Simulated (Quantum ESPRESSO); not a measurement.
# Ta(100) under a row of overlayers, part 3 of 8

Aim: how a monolayer of each of several elements shifts the work function of Ta(100).

Quantum ESPRESSO 7.5; plane-wave DFT, PBE, GBRV ultrasoft pseudopotentials.

So far. Step 4 (Ground state, clean face): Inside the slab this potential holds the local part of the pseudopotentials, which can be repulsive at the nuclei; only its value in the vacuum has a meaning of its own. Step 5 (Projected density of states, clean face): The atomic orbitals miss 0.1 % of the occupied states; for empty states the projections can miss much more.

## Step 6: Relaxing the ions, H overlayer

System of this step: Ta(100), 5 layers, one monolayer of H on hollow sites. The cell holds 6 atoms: 5 Ta and 1 H. Its edges and angles: a = 3.310 Å, b = 3.310 Å, c = 25.620 Å, α = 90.0°, β = 90.0°, γ = 90.0°. It derives from Ta. Vacuum lies along c.

H.relax.in

```
&control
  prefix = 'H.relax'
  outdir = './out'
  pseudo_dir = './pseudo'
  nstep = 40
  forc_conv_thr = 0.001
  calculation = 'relax'
/
&system
  ibrav = 0
  nat = 6
  ntyp = 2
  ecutwfc = 40
  ecutrho = 200
  occupations = 'smearing'
  smearing = 'mv'
  degauss = 0.02
/
&electrons
  conv_thr = 1e-07
  mixing_beta = 0.4
  electron_maxstep = 120
  mixing_mode = 'local-TF'
/
&ions
/
ATOMIC_SPECIES
  Ta  180.9479  ta_pbe_v1.uspp.F.UPF
  H   1.0080  h_pbe_v1.4.uspp.F.UPF
CELL_PARAMETERS angstrom
  3.31000000000000 0.00000000000000 0.00000000000000
  0.00000000000000 3.31000000000000 0.00000000000000
  0.00000000000000 0.00000000000000 25.62000000000000
ATOMIC_POSITIONS crystal
  Ta  0.000000000000 0.000000000000 0.323965651835 0 0 0
  Ta  0.500000000000 0.500000000000 0.388563622170 0 0 0
  Ta  0.000000000000 0.000000000000 0.453161592506 0 0 0
  Ta  0.500000000000 0.500000000000 0.517759562842
  Ta  0.000000000000 0.000000000000 0.582357533177
  H   0.500000000000 0.500000000000 0.609957329476
K_POINTS automatic
  8 8 1 0 0 0
```

The run is started by

```console
OMP_NUM_THREADS=1 mpirun -n 4 pw.x -nk 4 -in H.relax.in > H.relax.out
```

The program printed:

```text
[banner, memory and clock lines left out]
Program PWSCF v.7.5 starts
[...]
Message from routine setup:
[...]
number of electrons       =        66.00
     number of Kohn-Sham states=           40
     kinetic-energy cutoff     =      40.0000  Ry
     charge density cutoff     =     200.0000  Ry
[...]
number of k points=    15  Marzari-Vanderbilt smearing, width (Ry)=  0.0200
[...]
Dense  grid:    90381 G-vectors     FFT dimensions: (  30,  30, 225)
[...]
negative rho (up, down):  4.734E-01 0.000E+00
     Starting wfcs are   66 randomized atomic wfcs
[...]
negative rho (up, down):  4.766E-01 0.000E+00
[...]
estimated scf accuracy    <       4.97334954 Ry
[...]
negative rho (up, down):  4.848E-01 0.000E+00
[...]
estimated scf accuracy    <       2.29815943 Ry
[...]
negative rho (up, down):  4.828E-01 0.000E+00
[...]
estimated scf accuracy    <       1.12809558 Ry
[...]
negative rho (up, down):  4.870E-01 0.000E+00
[...]
estimated scf accuracy    <       1.06179607 Ry
[...]
negative rho (up, down):  4.918E-01 0.000E+00
[...]
estimated scf accuracy    <       0.37051291 Ry
[...]
negative rho (up, down):  4.894E-01 0.000E+00
[...]
estimated scf accuracy    <       0.06160495 Ry
[...]
negative rho (up, down):  4.905E-01 0.000E+00
[...]
estimated scf accuracy    <       0.20764651 Ry
[...]
negative rho (up, down):  4.919E-01 0.000E+00
[...]
estimated scf accuracy    <       0.17987556 Ry
[...]
negative rho (up, down):  4.891E-01 0.000E+00
[...]
estimated scf accuracy    <       0.00989584 Ry
[...]
negative rho (up, down):  4.925E-01 0.000E+00
[...]
estimated scf accuracy    <       0.02519367 Ry
[...]
negative rho (up, down):  5.023E-01 0.000E+00
[...]
estimated scf accuracy    <       0.00324390 Ry
[...]
negative rho (up, down):  5.003E-01 0.000E+00
[...]
estimated scf accuracy    <       0.01246399 Ry
[...]
negative rho (up, down):  4.997E-01 0.000E+00
[...]
estimated scf accuracy    <       0.00230708 Ry
[...]
negative rho (up, down):  4.981E-01 0.000E+00
[...]
estimated scf accuracy    <       0.00027135 Ry
[...]
negative rho (up, down):  4.924E-01 0.000E+00
[...]
estimated scf accuracy    <       0.00010308 Ry
[...]
negative rho (up, down):  4.922E-01 0.000E+00
[...]
estimated scf accuracy    <       0.00006443 Ry
[...]
negative rho (up, down):  4.918E-01 0.000E+00
[...]
estimated scf accuracy    <       0.00001363 Ry
[...]
negative rho (up, down):  4.918E-01 0.000E+00
[...]
estimated scf accuracy    <       0.00000347 Ry
[...]
negative rho (up, down):  4.918E-01 0.000E+00
[...]
estimated scf accuracy    <       0.00000062 Ry
[...]
negative rho (up, down):  4.918E-01 0.000E+00
[...]
estimated scf accuracy    <       0.00000014 Ry
[...]
negative rho (up, down):  4.918E-01 0.000E+00
[...]
the Fermi energy is     3.6869 ev
!    total energy              =    -710.30125643 Ry
     estimated scf accuracy    <       0.00000005 Ry
     smearing contrib. (-TS)   =      -0.00298470 Ry
     internal energy E=F+TS    =    -710.29827173 Ry
[...]
one-electron contribution =   -5217.19997620 Ry
     hartree contribution      =    2604.50737792 Ry
     xc contribution           =    -211.46944466 Ry
     ewald contribution        =    2113.86377121 Ry
     convergence has been achieved in  21 iterations
     negative rho (up, down):  4.918E-01 0.000E+00
[...]
Total force =     0.086345     Total SCF correction =     0.000074
[...]
negative rho (up, down):  4.935E-01 0.000E+00
[...]
negative rho (up, down):  4.936E-01 0.000E+00
[...]
estimated scf accuracy    <       0.01382497 Ry
[...]
negative rho (up, down):  4.937E-01 0.000E+00
[...]
estimated scf accuracy    <       0.00113255 Ry
[...]
negative rho (up, down):  4.938E-01 0.000E+00
[...]
estimated scf accuracy    <       0.00023237 Ry
[...]
negative rho (up, down):  4.938E-01 0.000E+00
[...]
estimated scf accuracy    <       0.00004928 Ry
[...]
negative rho (up, down):  4.938E-01 0.000E+00
[...]
estimated scf accuracy    <       0.00001159 Ry
[...]
negative rho (up, down):  4.938E-01 0.000E+00
[...]
estimated scf accuracy    <       0.00000149 Ry
[...]
negative rho (up, down):  4.938E-01 0.000E+00
[...]
estimated scf accuracy    <       0.00000115 Ry
[...]
negative rho (up, down):  4.938E-01 0.000E+00
[...]
estimated scf accuracy    <       0.00000060 Ry
[...]
negative rho (up, down):  4.938E-01 0.000E+00
[...]
estimated scf accuracy    <       0.00000020 Ry
[...]
negative rho (up, down):  4.939E-01 0.000E+00
[...]
the Fermi energy is     3.7013 ev
!    total energy              =    -710.30801860 Ry
     estimated scf accuracy    <       0.00000008 Ry
     smearing contrib. (-TS)   =      -0.00305408 Ry
     internal energy E=F+TS    =    -710.30496452 Ry
[...]
one-electron contribution =   -5218.01174242 Ry
     hartree contribution      =    2604.95522011 Ry
     xc contribution           =    -211.48731405 Ry
     ewald contribution        =    2114.23887184 Ry
     convergence has been achieved in  10 iterations
     negative rho (up, down):  4.939E-01 0.000E+00
[...]
Total force =     0.070186     Total SCF correction =     0.000457
[...]
WARNING: bfgs curvature condition failed, Theta= 0.990
[...]
negative rho (up, down):  4.904E-01 0.000E+00
[...]
negative rho (up, down):  4.905E-01 0.000E+00
[...]
estimated scf accuracy    <       0.01802267 Ry
[...]
negative rho (up, down):  4.905E-01 0.000E+00
[...]
estimated scf accuracy    <       0.00139051 Ry
[...]
negative rho (up, down):  4.905E-01 0.000E+00
[...]
estimated scf accuracy    <       0.00026610 Ry
[...]
negative rho (up, down):  4.905E-01 0.000E+00
[...]
estimated scf accuracy    <       0.00005363 Ry
[...]
negative rho (up, down):  4.905E-01 0.000E+00
[...]
estimated scf accuracy    <       0.00001161 Ry
[...]
negative rho (up, down):  4.905E-01 0.000E+00
[...]
estimated scf accuracy    <       0.00000179 Ry
[...]
negative rho (up, down):  4.905E-01 0.000E+00
[...]
estimated scf accuracy    <       0.00000121 Ry
[...]
negative rho (up, down):  4.905E-01 0.000E+00
[...]
estimated scf accuracy    <       0.00000053 Ry
[...]
negative rho (up, down):  4.906E-01 0.000E+00
[...]
estimated scf accuracy    <       0.00000029 Ry
[...]
estimated scf accuracy    <       0.00000075 Ry
[...]
negative rho (up, down):  4.913E-01 0.000E+00
[...]
estimated scf accuracy    <       0.00000060 Ry
[...]
negative rho (up, down):  4.913E-01 0.000E+00
[...]
estimated scf accuracy    <       0.00000030 Ry
[...]
negative rho (up, down):  4.913E-01 0.000E+00
[...]
estimated scf accuracy    <       0.00000022 Ry
[...]
negative rho (up, down):  4.914E-01 0.000E+00
[...]
estimated scf accuracy    <       0.00000030 Ry
[...]
negative rho (up, down):  4.914E-01 0.000E+00
[...]
estimated scf accuracy    <       0.00000004 Ry
[...]
negative rho (up, down):  4.914E-01 0.000E+00
[...]
estimated scf accuracy    <       0.00000012 Ry
[...]
negative rho (up, down):  4.914E-01 0.000E+00
[...]
estimated scf accuracy    <       0.00000003 Ry
[...]
negative rho (up, down):  4.914E-01 0.000E+00
[...]
the Fermi energy is     3.7475 ev
!    total energy              =    -710.32042337 Ry
     estimated scf accuracy    <          9.8E-09 Ry
     smearing contrib. (-TS)   =      -0.00115478 Ry
     internal energy E=F+TS    =    -710.31926859 Ry
[...]
one-electron contribution =   -5222.53597992 Ry
     hartree contribution      =    2607.34289088 Ry
     xc contribution           =    -211.57714367 Ry
     ewald contribution        =    2116.45096413 Ry
     convergence has been achieved in  14 iterations
     negative rho (up, down):  4.914E-01 0.000E+00
[...]
Total force =     0.028338     Total SCF correction =     0.000215
[...]
negative rho (up, down):  4.914E-01 0.000E+00
[...]
negative rho (up, down):  4.914E-01 0.000E+00
[...]
estimated scf accuracy    <       0.00013559 Ry
[...]
negative rho (up, down):  4.914E-01 0.000E+00
[...]
estimated scf accuracy    <       0.00005705 Ry
[...]
negative rho (up, down):  4.914E-01 0.000E+00
[...]
estimated scf accuracy    <       0.00000293 Ry
[...]
negative rho (up, down):  4.914E-01 0.000E+00
[...]
estimated scf accuracy    <       0.00000194 Ry
[...]
negative rho (up, down):  4.914E-01 0.000E+00
[...]
estimated scf accuracy    <       0.00000188 Ry
[...]
negative rho (up, down):  4.914E-01 0.000E+00
[...]
estimated scf accuracy    <       0.00000105 Ry
[...]
negative rho (up, down):  4.914E-01 0.000E+00
[...]
estimated scf accuracy    <       0.00000016 Ry
[...]
negative rho (up, down):  4.914E-01 0.000E+00
[...]
estimated scf accuracy    <       0.00000003 Ry
[...]
negative rho (up, down):  4.914E-01 0.000E+00
[...]
the Fermi energy is     3.7492 ev
!    total energy              =    -710.32141943 Ry
     estimated scf accuracy    <          6.2E-09 Ry
     smearing contrib. (-TS)   =      -0.00110542 Ry
     internal energy E=F+TS    =    -710.32031401 Ry
[...]
one-electron contribution =   -5223.98161123 Ry
     hartree contribution      =    2608.07362693 Ry
     xc contribution           =    -211.58437435 Ry
     ewald contribution        =    2117.17204463 Ry
     convergence has been achieved in   9 iterations
     negative rho (up, down):  4.914E-01 0.000E+00
[...]
Total force =     0.028318     Total SCF correction =     0.000089
[...]
negative rho (up, down):  4.913E-01 0.000E+00
[...]
negative rho (up, down):  4.913E-01 0.000E+00
[...]
estimated scf accuracy    <       0.00076886 Ry
[...]
negative rho (up, down):  4.913E-01 0.000E+00
[...]
estimated scf accuracy    <       0.00007647 Ry
[...]
negative rho (up, down):  4.913E-01 0.000E+00
[...]
estimated scf accuracy    <       0.00001502 Ry
[...]
negative rho (up, down):  4.913E-01 0.000E+00
[...]
estimated scf accuracy    <       0.00000419 Ry
[...]
negative rho (up, down):  4.913E-01 0.000E+00
[...]
estimated scf accuracy    <       0.00000014 Ry
[...]
negative rho (up, down):  4.913E-01 0.000E+00
[...]
estimated scf accuracy    <       0.00000014 Ry
[...]
negative rho (up, down):  4.913E-01 0.000E+00
[...]
estimated scf accuracy    <       0.00000002 Ry
[...]
negative rho (up, down):  4.913E-01 0.000E+00
[...]
estimated scf accuracy    <       0.00000002 Ry
[...]
negative rho (up, down):  4.913E-01 0.000E+00
[...]
the Fermi energy is     3.7502 ev
!    total energy              =    -710.32261496 Ry
     estimated scf accuracy    <          9.6E-09 Ry
     smearing contrib. (-TS)   =      -0.00125765 Ry
     internal energy E=F+TS    =    -710.32135731 Ry
[...]
one-electron contribution =   -5226.35866656 Ry
     hartree contribution      =    2609.25855676 Ry
     xc contribution           =    -211.58718698 Ry
     ewald contribution        = 
[...]
the Fermi energy is     3.7455 ev
!    total energy              =    -710.32408027 Ry
     estimated scf accuracy    <       0.00000001 Ry
     smearing contrib. (-TS)   =      -0.00160892 Ry
     internal energy E=F+TS    =    -710.32247135 Ry
[...]
one-electron contribution =   -5232.00462682 Ry
     hartree contribution      =    2612.07206144 Ry
     xc contribution           =    -211.58854139 Ry
     ewald contribution        =    2121.19863543 Ry
     convergence has been achieved in  11 iterations
     negative rho (up, down):  4.884E-01 0.000E+00
[...]
Total force =     0.017238     Total SCF correction =     0.000119
[...]
negative rho (up, down):  4.880E-01 0.000E+00
[...]
negative rho (up, down):  4.880E-01 0.000E+00
[...]
estimated scf accuracy    <       0.01268376 Ry
[...]
negative rho (up, down):  4.880E-01 0.000E+00
[...]
estimated scf accuracy    <       0.00067603 Ry
[...]
negative rho (up, down):  4.880E-01 0.000E+00
[...]
estimated scf accuracy    <       0.00008929 Ry
[...]
negative rho (up, down):  4.881E-01 0.000E+00
[...]
estimated scf accuracy    <       0.00002381 Ry
[...]
negative rho (up, down):  4.881E-01 0.000E+00
[...]
estimated scf accuracy    <       0.00000516 Ry
[...]
negative rho (up, down):  4.881E-01 0.000E+00
[...]
estimated scf accuracy    <       0.00000085 Ry
[...]
negative rho (up, down):  4.881E-01 0.000E+00
[...]
estimated scf accuracy    <       0.00000050 Ry
[...]
negative rho (up, down):  4.881E-01 0.000E+00
[...]
estimated scf accuracy    <       0.00000026 Ry
[...]
negative rho (up, down):  4.880E-01 0.000E+00
[...]
estimated scf accuracy    <       0.00000051 Ry
[...]
negative rho (up, down):  4.880E-01 0.000E+00
[...]
estimated scf accuracy    <       0.00000003 Ry
[...]
negative rho (up, down):  4.880E-01 0.000E+00
[...]
estimated scf accuracy    <       0.00000005 Ry
[...]
negative rho (up, down):  4.880E-01 0.000E+00
[...]
estimated scf accuracy    <       0.00000003 Ry
[...]
negative rho (up, down):  4.880E-01 0.000E+00
[...]
the Fermi energy is     3.7369 ev
!    total energy              =    -710.32484625 Ry
     estimated scf accuracy    <       0.00000001 Ry
     smearing contrib. (-TS)   =      -0.00197357 Ry
     internal energy E=F+TS    =    -710.32287269 Ry
[...]
one-electron contribution =   -5242.19435763 Ry
     hartree contribution      =    2617.15523080 Ry
     xc contribution           =    -211.59005933 Ry
     ewald contribution        =    2126.30631347 Ry
     convergence has been achieved in  13 iterations
     negative rho (up, down):  4.880E-01 0.000E+00
[...]
Total force =     0.013049     Total SCF correction =     0.000304
[...]
negative rho (up, down):  4.883E-01 0.000E+00
[...]
negative rho (up, down):  4.883E-01 0.000E+00
[...]
estimated scf accuracy    <       0.00123139 Ry
[...]
negative rho (up, down):  4.883E-01 0.000E+00
[...]
estimated scf accuracy    <       0.00007144 Ry
[...]
negative rho (up, down):  4.884E-01 0.000E+00
[...]
estimated scf accuracy    <       0.00000854 Ry
[...]
negative rho (up, down):  4.884E-01 0.000E+00
[...]
```

Elapsed: 9.3 min, on 4 MPI ranks of Arm Neoverse V1, shared host; peak memory 1 GiB.

The steps of the relaxation:

| step | energy less that of the first step (eV) | largest force (eV/Å) |
| --- | --- | --- |
| 1 | 0.0000 | 1.8477 |
| 2 | -0.0920 | 1.4285 |
| 3 | -0.1733 | 0.9020 |
| 4 | -0.2461 | 0.6834 |
| 5 | -0.2608 | 0.5279 |
| 6 | -0.2743 | 0.5661 |
| 7 | -0.2906 | 0.5586 |
| 8 | -0.3105 | 0.4282 |
| 9 | -0.3210 | 0.2858 |
| 10 | -0.3234 | 0.3086 |
| 11 | -0.3269 | 0.3040 |
| 12 | -0.3311 | 0.2717 |
| 13 | -0.3358 | 0.2007 |
| 14 | -0.3394 | 0.0569 |
| 15 | -0.3396 | 0.0207 |

The atoms that moved most (Å):

```csv
atom,dx,dy,dz,length
H6,0.000,0.000,-0.343,0.343
Ta5,0.000,0.000,-0.174,0.174
Ta4,0.000,0.000,0.043,0.043
```

The relaxation lowers the energy by 57 meV an atom. On the free atoms the largest force ends at 0.021 eV/Å.

This step gave:

| Property | Result |
| --- | --- |
| free energy | -9664.4805 eV |
| Fermi energy | 3.746 eV |

[end of part 3 of 8]

[Logs are printed without paths, hosts, clocks, repeated set-up lines and the standing remarks that a program may print on its own settings, such as how far it seeks lower states.]

[Hosts, paths, dates, database ids (printed as entryN), source tags and the programs' standing remarks are cut or masked in the printed files.]

[Maps of the electrostatic potential energy from the unnamed code leave out the sawtooth potential of an applied field or a dipole correction, so their vacuum need not be flat; planar profiles and work functions include it.]
